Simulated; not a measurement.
Structure optimisation: silver, simple cubic

Method: DFT, PBEsol, plane waves (420 eV) with PAW, scalar-relativistic. (PAW data from PBE, frozen cores regenerated.)

k-point mesh 12×12×12, Fermi-Dirac smearing 0.1 eV, no spin polarisation. Cell and atoms relax.

Starting structure:

```yaml
crystal:
  lattice:
    - [2.64104, 0.00000, 0.00000]
    - [0.00000, 2.64104, 0.00000]
    - [0.00000, 0.00000, 2.64104]
  atoms:
    - { symbol: Ag, position: [0.00000, 0.00000, 0.00000] }
```

The pressure at the start is 5.1 GPa. By how much does the volume change?

From 18.42 to 19.37 Å³ per atom, 5.1 %. The final cell has a = 2.686 Å.

How much energy does the relaxation gain?

14.1 meV per atom.

Time and hardware: the PBEsol relaxation behind this took 3.5 s (wall time) on 2 threads of Arm Neoverse V1. The host was shared with other jobs. The program was a development build.
